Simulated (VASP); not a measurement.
Input of a VASP 6.6.1 run:

Contents of INCAR:

```
SYSTEM = Ba2ZrO4
ALGO = Fast
EDIFF = 1E-4
EDIFFG = -0.08
ENCUT = 520
GGA = PE
IBRION = 2
ISIF = 3
ISMEAR = 0
LASPH = .True.
LCHARG = .False.
LREAL = .False.
LWAVE = .False.
NELM = 60
NSW = 24
PREC = Normal
SIGMA = 0.15
```

The input KPOINTS:

```
k-points
0
Gamma
  3 3 3
  0 0 0
```

POSCAR

```
Ba2ZrO4
1.0
   -3.2280801100      3.2280801100      3.2393506600
    3.2280801100     -3.2280801100      3.2393506600
    3.2280801100      3.2280801100     -3.2393506600
Ba Zr O
2 1 4
Direct
    0.0045661500      0.5045661500      0.5000000000
    0.5045661500      0.0045661500      0.5000000000
    0.0995823600      0.0995823600      0.0000000000
    0.7974774500      0.0063374100      0.2088599600
    0.7974774500      0.5886174900      0.7911400400
    0.0063374100      0.7974774500      0.2088599600
    0.5886174900      0.7974774500      0.7911400400
```

Potentials or basis: VASP PAW PBE potentials, release 64 (Ba_sv, Zr_sv, O).

Launch:

```bash
$ cat potpaw_PBE.64/Ba_sv/POTCAR potpaw_PBE.64/Zr_sv/POTCAR potpaw_PBE.64/O/POTCAR > POTCAR
$ mpirun -np 1 vasp_std > vasp.out
```

(1) Predict the relaxed volume.

(2) What does it give for the space group after relaxing (to 0.05 Å)?

Answers

(1) 29.76 Å³/atom.

(2) I4mm (No. 107).

Caveat: the k mesh is coarse (spacing up to 0.46 Å⁻¹), so the values aren't converged; the volume moved by over 15 % at a fixed basis, so the end points are rough.

Time and hardware: the PBE cell relaxation behind this (7 atoms in its input) took 7.4 min on one MPI rank of Intel Xeon Platinum 8259CL (Skylake/Cascade Lake). The host was shared with other jobs.
